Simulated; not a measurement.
Computed with DFT PBE, scalar-relativistic, plane waves, PAW. All cells share a 420 eV cutoff and Γ-centred k meshes spaced at most about 0.3 Å⁻¹ (about 0.25 or finer for metals, 2π included). No spin polarisation.

Temperature and zero-point effects are left out.

Compare these two cells of Sr3Ta2O, each relaxed at this level.

A. Space group Cmmm (No. 65), orthorhombic, a = 4.558 Å, b = 13.562 Å, c = 6.533 Å. Sr on a site of symmetry m2m has 2 O at 2.86 Å, 1 Sr at 3.44 Å, 2 Sr at 3.69 Å, 4 Ta at 3.84 Å and 2 Sr at 4.04 Å; Sr on a site of symmetry mmm has 4 Ta at 3.58 Å, 4 Sr at 3.69 Å and 4 O at 3.98 Å; around Ta lie 2 Ta at 2.28 Å, 2 Sr at 3.58 Å and 4 Sr at 3.84 Å; O is surrounded by 4 Sr at 2.86 Å and 4 Sr at 3.98 Å.

B. Space group P4mm (No. 99), tetragonal, a = 4.179 Å, c = 9.553 Å. Around Sr on a site of symmetry 2mm lie 4 Sr at 2.95 Å, 2 Ta at 3.27 Å, 2 Ta at 3.88 Å and 4 Sr at 4.18 Å; Sr on a site of symmetry 4mm has 4 O at 2.98 Å, 1 Ta at 3.04 Å, 4 Ta at 3.73 Å and 4 Sr at 4.18 Å; Ta on its first site is surrounded by 1 O at 1.88 Å, 4 Ta at 3.05 Å and 8 Sr at 3.73–3.88 Å; Ta on its second site is surrounded by 1 Sr at 3.04 Å, 4 Ta at 3.05 Å and 4 Sr at 3.27 Å; O has 1 Ta at 1.88 Å and 4 Sr at 2.98 Å.

Question: Which would you expect to be lower, and how large is the difference?

Answer: B is lower, by 0.34 eV/atom. A has space group Cmmm (No. 65), 33.7 Å³/atom and no gap on its mesh; B has space group P4mm (No. 99), 27.8 Å³/atom and no gap. Counting Sr or Ta atoms around O (for each partner element, those within 1.25 times its shortest distance or 1.15 times the sum of covalent radii, where it is the nearest in units of that sum or under 1.3; a plus sign parts groups by distance over the sum of covalent radii), A has O 4 and B has O 1+4. The denser one is the lower, and pressure would at first widen the difference. Even the lower one lies +0.17 eV/atom against the reference forms of the elements (uncorrected), so neither is stable at this level. Both come from invented guesses.

Spin–orbit coupling, which can matter for Ta, is left out. Cells relaxed within their symmetry can be saddle points.
